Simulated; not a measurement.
Method: DFT PBE, scalar-relativistic, plane waves, PAW. Settings: cutoff 420 eV, Γ-centred meshes spaced at most about 0.3 Å⁻¹ (2π included), Gaussian smearing. No spin polarisation.

All energies are static (0 K, no zero-point motion).

Two forms of ScAl₂N₃ were relaxed alike.

A.

Space group Immm (No. 71). a = 2.973 Å, b = 4.325 Å, c = 8.919 Å, α = 90.00°, β = 90.00°, γ = 90.00°
```tsv
atom	site	symmetry	x	y	z
Sc	2a	mmm	0.0000	0.0000	0.0000
Al	4i	mm2	0.0000	0.0000	0.6680
N	4j	mm2	0.5000	0.0000	0.8205
N	2d	mmm	0.0000	0.5000	0.0000
```

B.

Space group P-3m1 (No. 164). a = 2.997 Å, b = 2.997 Å, c = 7.307 Å, α = 90.00°, β = 90.00°, γ = 120.00°
```json
{"atom": "Sc", "site": "1a", "symmetry": "-3m.", "x": "0.0000", "y": "0.0000", "z": "0.0000"}
{"atom": "Al", "site": "2d", "symmetry": "3m.", "x": "0.6667", "y": "0.3333", "z": "0.6605"}
{"atom": "N", "site": "2d", "symmetry": "3m.", "x": "0.3333", "y": "0.6667", "z": "0.8160"}
{"atom": "N", "site": "1b", "symmetry": "-3m.", "x": "0.0000", "y": "0.0000", "z": "0.5000"}
```

Question: Which form is favoured at zero pressure, and by what margin per atom?

Answer: B is lower, by 25 meV/atom. A has Sc and Al ordered on rock salt sites, space group Immm (No. 71), 9.6 Å³/atom and a gap of 1.39 eV on its mesh; B has Sc and Al ordered on rock salt sites, space group P-3m1 (No. 164), 9.5 Å³/atom and a gap of 1.07 eV. In A, Sc is surrounded by 6 N at 2.16–2.18 Å, 10 Al at 2.96–3.02 Å and 2 Sc at 2.97 Å; around Al lie 6 N at 2.01–2.16 Å, 5 Sc at 2.96–3.02 Å and 7 Al at 2.97–3.00 Å; N on a site of symmetry mm2 is surrounded by 2 Al at 2.01 Å, 2 Al at 2.16 Å and 2 Sc at 2.18 Å; 1 more site not described. In B, around Sc lie 6 N at 2.19 Å, 6 Sc at 3.00 Å and 6 Al at 3.02 Å; around Al lie 6 N at 2.07–2.09 Å, 9 Al at 2.91–3.00 Å and 3 Sc at 3.02 Å; around N on a site of symmetry 3m lie 3 Al at 2.07 Å and 3 Sc at 2.19 Å; 1 more site not described. Both come from invented guesses. Shaken at random and relaxed again, B came back. The lowest form computed isn't among them: it has Sc and Al ordered on wurtzite sites, space group Cmc2_1 (No. 36), 11.7 Å³/atom and lies 88 meV/atom below the best shown.

Kohn–Sham gaps at this level usually fall short of measured ones. Cells without such a test can be saddle points. Some types were kept out of the candidates beforehand, so the set may lack a known form.
